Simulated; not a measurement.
An input:

```yaml
crystal:
  lattice:
    - [2.5007978423, 0.0, 0.0]
    - [0.0, 2.5007978423, 0.0]
    - [0.0, 0.0, 2.5007978423]
  atoms:
    - { symbol: Rh, position: [0.0, 0.0, 0.0] }
hamiltonian:
  xc: pbesol
  pseudopotentials:
    kind: paw
    paw:
      Rh: "pseudopotentials/Rh.paw"
basis:
  ecutwfc: 420
  fft_grid_basis: typed
kpoints:
  mp_grid: { grid: [20, 20, 20], shift: [0, 0, 0] }
magnetization:
  spin_polarized: false
scf:
  occupations: { method: fermi_dirac, width: 0.1 }
output:
  write_density: true
  write_potential: true
  elf: true
  volumetric_format: npy
```

and its output:

```
Warning: the record states the generating functional pbe (its physics header spells it `PBE`), which answers neither for hamiltonian.xc's functional nor for the pbesol family's — results may be inconsistent (PPs are generated against a specific XC)
Engine: dft, aarch64-unknown-linux-gnu
Pseudopotentials: kind: paw
Pseudopotential: Rh, paw, valence charge 17, recommended cutoff 420 eV (normal) 
Functional definition: PBEsol
  exchange = pbesol_x
  correlation = pbesol_c
Crystal: 1 atoms, lattice volume = 15.640 Å³
Basis set: ecut = 420 eV, 305 PW (Γ)
Bands: 13, of which v1, the nominal top of the filled ones, is band 9 counted from 1 (8 counted from 0)
Symmetry: 48 space group operations
Space group: Pm-3m (ITA 221), of the structure as read, at distance tolerance 2.5e-5 Å
k-points: 286 of 8000
Non-local potential: Rh, projectors of the file, l = 0: 3, l = 1: 2, l = 2: 2, l = 3: 1
PAW form: soft (Blöchl's): semilocal exchange-correlation on the pseudo side does not see the compensation charge
PAW frozen core: Rh, regenerated for the run's functional, and the local potential with it (the file was generated under x = pbe(κ = 0.804, μ = 0.2195149727645171), c = pbe(β = 0.06672455060314922))
PAW one-centre angular grid: Rh, 590 points (default); XC on 64 Gauss nodes
Initial density: superposition of atomic densities (neutral atoms: chi_scale 0, normalization atom), corrected by the library's trained network
Initial wavefunctions: pseudopotential atomic-orbital guess
Functional: x = pbesol(κ = 0.804, μ = 0.12345679012345678), c = pbesol(β = 0.046)
SCF iter   1: F=—  HF=-6337.884541 eV  |F-HF|=—  |Δ(HF+E_count)|=         —  Δρ=6.55e-3  dr2=5.09e-3  ethr=1.77e-3  ⟨swp⟩=4.8  Hψ=20140  notcnv=0
SCF iter   2: F=—  HF=-6337.883436 eV  |F-HF|=—  |Δ(HF+E_count)|=   1.10e-3  Δρ=1.96e-3  dr2=3.52e-4  ethr=2.99e-5  ⟨swp⟩=2.2  Hψ=7149  notcnv=0
SCF iter   3: F=—  HF=-6337.883398 eV  |F-HF|=—  |Δ(HF+E_count)|=   3.85e-5  Δρ=6.44e-4  dr2=2.66e-5  ethr=2.07e-6  ⟨swp⟩=2.2  Hψ=5339  notcnv=0
SCF iter   4: F=—  HF=-6337.883413 eV  |F-HF|=—  |Δ(HF+E_count)|=   1.53e-5  Δρ=1.26e-4  dr2=6.09e-7  ethr=1.57e-7  ⟨swp⟩=2.3  Hψ=6234  notcnv=0
iter 5 did not close the SCF: its close was put off for the readings that it lacked (scf_convergence_deferred on its scf_iter line)
SCF iter   5: F=-6337.883413 eV  HF=-6337.883413 eV  |F-HF|=1.37e-8  |Δ(HF+E_count)|=   4.81e-7  Δρ=1.47e-5  dr2=2.36e-8  ethr=3.58e-9  ⟨swp⟩=2.7  Hψ=6086  notcnv=0
SCF iter   6: F=-6337.883413 eV  HF=-6337.883413 eV  |F-HF|=3.28e-10  |Δ(HF+E_count)|=   2.49e-9  Δρ=2.01e-6  dr2=5.30e-10  ethr=1.39e-10  ⟨swp⟩=1.0  Hψ=9816  notcnv=0
SCF 1 converged in 6 iterations: F = -6337.883413 eV  dr2 = 5.30e-10
SCF converged after 6 iterations
Free energy (F): -6337.883413 eV
Harris-Foulkes:  -6337.883413 eV  (|F-HF|=3.28e-10)
Internal energy: -6337.828639 eV  (E = F + TS)
E sigma→0 (E₀):  -6337.856026 eV
Entropy (-TS):   -0.054774 eV (-54.774 meV/atom)
Fermi energy:    18.910760 eV
--- Per-component energies (eV) ---
  E_band       = -138.634195
  E_kinetic    = 573.766948
  E_local      = -1809.985156  (includes V_loc(G=0)·N_el)
  E_nonlocal   = 359.279006
  E_hartree    = 644.298829
  E_xc         = -219.713464
  E_vxc        = -276.778556  (∫ρ·V_xc dr)
  E_paw        = -3525.023948  (= ΣΔE_a)
  E_vpaw       = -273.516081  (= ΣTr[D̂ρ^β])
  E_aug_tail   = 0.000848  (compensation charges beyond the density's cutoff)
  E_ewald      = -2360.727903
  E_core_change = 0.276200  (= ΣΔE_core)
  E_smearing   = -0.054774  (= −TS)
  E_closure    = 0.000000  (closes the sum)
  Σ components = -6337.883413   (vs F -6337.883413, Δ=0.00e0)
--- Band table (eV; the first three rows and the last of 286) ---
  k-point 0: bands = ["-59.5961", "-27.0804", "-27.0804", "-27.0804", "11.8240", "13.5074", "13.5074", "19.7357", "19.7357", "19.7357", "35.8499", "35.8499", "35.8499"]
  k-point 1: bands = ["-59.5938", "-27.1009", "-27.0787", "-27.0787", "11.8992", "13.5225", "13.5770", "19.6684", "19.6684", "19.7409", "35.3296", "35.9819", "35.9819"]
  k-point 2: bands = ["-59.5871", "-27.1602", "-27.0738", "-27.0738", "12.1115", "13.5665", "13.7924", "19.4778", "19.4778", "19.7561", "34.1085", "36.3643", "36.3643"]
  k-point 285: bands = ["-59.3205", "-27.6908", "-27.6908", "-27.6908", "14.1959", "14.1959", "14.1959", "21.5260", "21.5260", "28.9170", "31.2505", "31.2505", "31.2505"]
```

Launched by

```sh
dft run input.yaml --threads 2 --pin off --max-ram 5120MiB --backend cpu --events-out ev --progress --plain --runs-dir out
```

On 2 threads of Arm Neoverse V2 (shared host) this took about 1.7 s of wall time and 3.2 s of CPU time.
